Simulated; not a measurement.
A relaxed cell of Ga2SnSe2 is given with its symmetry left out. The cell was found from a structure generator's guess, not taken from experiment.

Theory: DFT PBE, scalar-relativistic, plane waves, PAW. Cutoff 420 eV, Γ-centred mesh, Gaussian smearing, no spin polarisation.

```xyz
5
Lattice="4.6236 0.0000 0.0000 -2.3118 4.0042 0.0000 0.0000 0.0000 8.3043" Properties=species:S:1:pos:R:3 pbc="T T T"
Ga    0.0000    2.6694    8.0132
Ga    2.3118    1.3347    8.0132
Sn    0.0000    0.0000    6.3228
Se    0.0000    0.0000    3.7782
Se    0.0000    0.0000    1.2756
```

The zero of energy is the elements' standard structures at the same level; no fitted shifts are applied. The references include grey tin.

Question: What space group does it have?

Answer: P6mm (No. 183). Conventional cell: a = 4.624 Å, c = 8.304 Å. Around Ga lie 3 Ga at 2.67 Å, 3 Se at 3.10 Å and 3 Sn at 3.16 Å; around Sn lie 1 Se at 2.54 Å, 6 Ga at 3.16 Å and 1 Se at 3.26 Å; Se on its first site is surrounded by 1 Se at 2.50 Å and 1 Sn at 2.54 Å; Se on its second site is surrounded by 1 Se at 2.50 Å, 6 Ga at 3.10 Å and 1 Sn at 3.26 Å.

Question: What is its formation energy per atom?

Answer: +0.18 eV/atom. It can't be a ground state, since the elements alone are lower.

Question: Is it a metal?

Answer: Yes, bands cross the Fermi level on the 12×12×6 mesh.

The last run used a 12×12×6 mesh (in the run's order of axes) for its 5-atom cell and Gaussian smearing of 0.10 eV. The reference form of Se is held partly by dispersion forces, which this level lacks. A structure relaxed within its symmetry needn't be a true minimum. Another cell of Ga2SnSe2 relaxed alike, in P-3m1, lies 0.46 eV/atom lower, so this cell isn't the stable form at this level.

Wall time of the runs with 5 atoms in the input, where recorded: PBE single point, 22 s; PBE cell relaxation (3 runs), 6.1 to 13 min each. They ran on one thread of AMD EPYC (Zen 3). Launch command: `dft run input.yaml --threads 1 --pin off --max-ram 2560MiB --backend cpu --events-out ev --progress --plain --runs-dir out`. The times give a sense of scale, and aren't a controlled comparison. The hosts were shared with other jobs. The program was a development build.
